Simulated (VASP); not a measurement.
GdSe:

```xyz
2
Lattice="0.0000 2.8855 2.8855 2.8855 0.0000 2.8855 2.8855 2.8855 0.0000" Properties=species:S:1:pos:R:3 pbc="T T T"
Gd    2.8855    2.8855    2.8855
Se    0.0000    0.0000    0.0000
```

The cell comes from a database or a generator and needn't be the stable form of this composition.

Base run:

* Program: VASP 6.6.1
* Functional: r2SCAN
* Potentials or basis: VASP PAW PBE potentials, release 64 (Gd, Se)
* Cutoff: 520 eV
* k mesh: 6 × 6 × 6
* Occupations: gaussian, width 0.05 eV
* Spin: no spin polarisation
* Hubbard terms: Gd f U = 4.0 eV, J = 0.7 eV

Its results: band gap on the k mesh none (metal or under the smearing width); pressure 2.2 GPa.

Task: The run is repeated on the same cell with these changes: spin from no spin polarisation to collinear spin, typed start; further incar settings from ALGO = Normal; EDIFF = 1e-06; NBANDS = 19 to ALGO = Normal; EDIFF = 1e-06; NBANDS = 23. What comes out?

Result: Band gap on the k mesh none (metal or under the smearing width); pressure 2.4 GPa; net moment 7.09 μB per cell; site moments Gd +6.83; Se -0.05 μB.

Caveats: the PAW data sets were made with another functional, which shifts forces and pressure a little; U without spin polarisation on a metal has little footing (some runs); spin-orbit coupling is left out, which moves the levels of the heavy elements (some runs); a cell with one magnetic atom can't hold antiferromagnetic order, which such compounds often take (some runs).

Run times: of two timed runs behind this (r2SCAN+U single point; inputs of 2 atoms), the shorter needed 68 s of wall time and the longer 2.1 min, on one MPI rank of Intel Xeon Platinum 8488C (Sapphire Rapids). Launch command: `mpirun -np 1 vasp_std > vasp.out`. The hosts were shared, so the times are rough.
